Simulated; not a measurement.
**Si5Mo2, before and after**

This trial cell of Si5Mo2 was written down by chemical analogy (P4/mbm, No. 127). Its size is a guess.

start.cif

```cif
data_structure
_symmetry_space_group_name_H-M 'P4/mbm'
_symmetry_Int_Tables_number 127
_cell_length_a 8.9000
_cell_length_b 8.9000
_cell_length_c 2.6900
_cell_angle_alpha 90.000
_cell_angle_beta 90.000
_cell_angle_gamma 90.000
_cell_volume 213.07
loop_
_atom_site_label
_atom_site_type_symbol
_atom_site_symmetry_multiplicity
_atom_site_Wyckoff_symbol
_atom_site_fract_x
_atom_site_fract_y
_atom_site_fract_z
_atom_site_occupancy
Si1 Si 2 d 0.00000 0.50000 0.00000 1
Si2 Si 8 i 0.79800 0.06300 0.00000 1
Mo1 Mo 4 h 0.82000 0.32000 0.50000 1
```

The calculation used DFT PBE, scalar-relativistic, plane waves, PAW. Cutoff 420 eV, Gaussian smearing, Γ-centred meshes. Cell and atoms relax first on a coarse mesh, the cell is then made exact in the group found at 0.06 to 0.08 Å, and last on a converged mesh; the steps can't lower the symmetry of their start. No spin polarisation.

end.cif

```cif
data_structure
_symmetry_space_group_name_H-M 'P4/mbm'
_symmetry_Int_Tables_number 127
_cell_length_a 8.7200
_cell_length_b 8.7200
_cell_length_c 2.6862
_cell_angle_alpha 90.000
_cell_angle_beta 90.000
_cell_angle_gamma 90.000
_cell_volume 204.25
loop_
_atom_site_label
_atom_site_type_symbol
_atom_site_symmetry_multiplicity
_atom_site_Wyckoff_symbol
_atom_site_fract_x
_atom_site_fract_y
_atom_site_fract_z
_atom_site_occupancy
Si1 Si 2 d 0.00000 0.50000 0.00000 1
Si2 Si 8 i 0.79661 0.05501 0.00000 1
Mo1 Mo 4 h 0.81576 0.31576 0.50000 1
```

The symmetry stays P4/mbm (No. 127). The volume per atom shrinks by 4.1 %, from 15.2 to 14.6 Å³. The shortest distance goes from 2.63 Å (Si–Mo) to 2.60 Å (Si–Si).

```json
{
 "Volume per atom": "14.59 Å³",
 "Density": "5.40 g/cm³",
 "Formation energy": "+0.10 eV/atom",
 "Gap on the 4×4×12 mesh of the 14-atom cell": "0 eV (a metal)"
}
```

Energies over the elements count from the elements' standard structures at the same level, with no fitted energy shifts. It can't be a ground state, since the elements alone are lower.

The last run used Gaussian smearing of 0.10 eV. Symmetry constrained the relaxation, so the result can be a saddle point. Another cell of the same search, in I4/mmm, lies 0.32 eV/atom lower, so this cell isn't the stable form at this level.

Wall-clock times, where recorded: PBE single point (14 atoms), 28 s; PBE cell relaxation (3 runs, 7 to 14 atoms), 43 s to 2.7 min each. They ran on one thread of Intel Xeon Platinum 8488C (Sapphire Rapids). Launch command: `dft run input.yaml --threads 1 --pin off --max-ram 2560MiB --backend cpu --events-out ev --progress --plain --runs-dir out`. Each time covers all that its run computed. The hosts were shared, and the program was a development build.
